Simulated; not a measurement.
Relaxed free-standing sheet of ZnS (a trial structure of the honeycomb type):

```
CELL_PARAMETERS angstrom
3.86988 0.00000 0.00000
-1.93494 3.35142 0.00000
0.00000 0.00000 28.00000
ATOMIC_POSITIONS crystal
Zn 0.33333 0.66667 0.50003
S 0.66667 0.33333 0.49997
```

Method: DFT PBE+D3(BJ), scalar-relativistic, plane waves, PAW. Plane waves to 420 eV, a k mesh through Γ of 9×9×1 on the computed 2-atom cell and Gaussian smearing (0.02 eV); no spin polarisation. No periodic images along c.

```json
{
  "Band gap on the sampled k points": "2.60 eV",
  "Least direct gap": "2.60 eV (the gap is direct)",
  "Ionisation potential from the Kohn-Sham band edge": "6.02 eV",
  "Electron affinity from the Kohn-Sham band edge": "3.42 eV",
  "Bader charges (e)": "Zn1 0.89, S2 -0.89"
}
```

The PBE+D3(BJ) single point behind this (2 atoms in its input) took 69 s (wall time) on one thread (processor not recorded). The program was a development build.
